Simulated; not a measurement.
# YSe (rocksalt structure)

**The experiment.** The Crystallography Open Database holds a cell as deposited of cubic YSe (space group Fm-3m), temperature not stated (1987): a = 5.703 Å, 23.19 Å³/atom.

The computed numbers are results of PBE, scalar-relativistic (no spin polarisation) in a plane-wave PAW code at 420 eV, 10×10×10 k-mesh, Gaussian smearing of 0.05 eV. The datasets are the program's generated set soft_2.

```cif
data_structure
_symmetry_space_group_name_H-M 'P 1'
_symmetry_Int_Tables_number 1
_cell_length_a 4.0799
_cell_length_b 4.0799
_cell_length_c 4.0799
_cell_angle_alpha 60.000
_cell_angle_beta 60.000
_cell_angle_gamma 60.000
_cell_volume 48.02
loop_
_atom_site_label
_atom_site_type_symbol
_atom_site_fract_x
_atom_site_fract_y
_atom_site_fract_z
_atom_site_occupancy
Y1 Y 0.50000 0.50000 0.50000 1
Se1 Se 0.00000 0.00000 0.00000 1
```

The start was a prototype's sites filled with these elements; the Crystallography Open Database holds the compound in this structure.

The geometry was relaxed with PBE and stays fixed; the gap of the first row includes a band path, the others are on their meshes. A negative pressure means that the level wants a smaller cell.

| level | k-mesh | gap (eV) | P (GPa) | rough cost (core-min) |
| --- | --- | --- | --- | --- |
| PBE | 10×10×10 | metal | 0.0 | – |

What do the gap and the pressure become under r²SCAN (10×10×10, 500 eV)?

Gap zero (metallic), pressure -0.4 GPa; cost about 9 core-seconds.

And under LDA (10×10×10): gap, pressure?

Gap zero (metallic), pressure -5.4 GPa; cost about 4 core-seconds.

And under PBEsol (10×10×10): gap, pressure?

Gap zero (metallic), pressure -3.3 GPa; cost about 4 core-seconds.

And under PBE with spin–orbit coupling (10×10×10): gap, pressure?

Gap zero (metallic), pressure 0.0 GPa; cost roughly 24 core-seconds.

**Why the levels differ.**

To first order a pressure P at this geometry moves the equilibrium volume by ΔV/V ≈ P/B0, with B0 = 78 GPa from PBE's equation of state: r²SCAN −0.44/78.2 = −0.6 %, about 23.9 Å³/atom; PBEsol −3.33/78.2 = −4.3 %, about 23.0 Å³/atom; LDA −5.42/78.2 = −6.9 %, about 22.3 Å³/atom (from 24.01). These are estimates, not relaxations, and those over 6 % overshoot where the cell shrinks, since it stiffens.

The database's cell has 23.19 Å³/atom; among these estimates PBEsol comes closest.

The pressures rise from LDA over PBEsol to PBE. The gradient terms favour an uneven density and so weaken the binding; PBEsol's are smaller than PBE's, and LDA has none.

**Against experiment.** PBE gives 5.770 Å and 24.01 Å³/atom, +3.6 % in volume (+1.2 % in length) from the database's cell. PBE usually overestimates volumes by a few per cent.

The cell is a metal with an odd number of electrons, and spin polarisation wasn't tried.

Pressures are a third of the stress tensor's trace; costs are rough, on shared cores (Intel(R) Xeon(R) Processor @ 2.70GHz).
